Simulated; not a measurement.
Two free-standing sheets computed with an electronic-structure code: GeF2 (1T monolayer, relaxed with r2SCAN, a = 3.570 Å); MoSi2As4 (MoSi2N4-type monolayer, relaxed with r2SCAN, a = 3.601 Å). These are one-electron levels of isolated sheets against the vacuum level; interface dipoles and quasiparticle corrections are left out. No spin polarisation and no zero-point or thermal terms; whether a cell exists isn't addressed.

| level | GeF2 valence top (eV) | GeF2 conduction bottom (eV) | MoSi2As4 valence top (eV) | MoSi2As4 conduction bottom (eV) |
| --- | --- | --- | --- | --- |
| PBE | -6.63 | -4.03 | -4.84 | -4.24 |
| r2SCAN | -6.86 | -4.00 | -5.04 | -4.37 |
| HSE06 | -7.42 | -3.63 | -5.15 | -4.29 |
| PBE0 | -7.82 | -3.27 | -5.44 | -4.01 |

Work out the band offsets of the pair with HSE06.
Valence offset: -5.15 − (-7.42) = 2.27 eV, with MoSi2As4 on top. Conduction offset: |-3.63 − (-4.29)| = 0.66 eV, with MoSi2As4 lower.

Which type of alignment is that, and where do carriers collect?
Type I: both edges of MoSi2As4 lie inside the gap of GeF2, so electrons and holes collect in MoSi2As4. All levels in the table give this type.

What is the lattice mismatch?
(3.601 − 3.570)/3.570 = +0.9 %, small enough for a commensurate stack with little strain.

Do the edges of GeF2 straddle the water redox levels at pH 0, −4.44 and −5.67 eV?
The conduction bottom, -3.63 eV, lies 0.81 eV above H⁺/H₂, and the valence top, -7.42 eV, 1.75 eV below O₂/H₂O: yes, before overpotentials and solvation.

Spin-orbit coupling is left out.

The meshes of the hybrids are coarse, so their gaps aren't converged to the digits shown.

Timing: 12 timed runs behind this (inputs of 3 to 7 atoms) took 3.9 s to 11 min of wall time each (median 46 s), on 2 to 4 threads of AMD EPYC 7R13 (Zen 3) or Arm Neoverse V2, plus one NVIDIA H100 GPU for 4 of the runs. For example: PBE band structure (2 runs), 3.9 to 21 s each on 2 to 4 threads; PBE0 single point (2 runs), 49 s to 11 min each on 2 to 4 threads, plus one NVIDIA H100 GPU for one of the runs. This isn't a like-for-like benchmark. The hosts were shared, so the times are rough. The program was a development build.
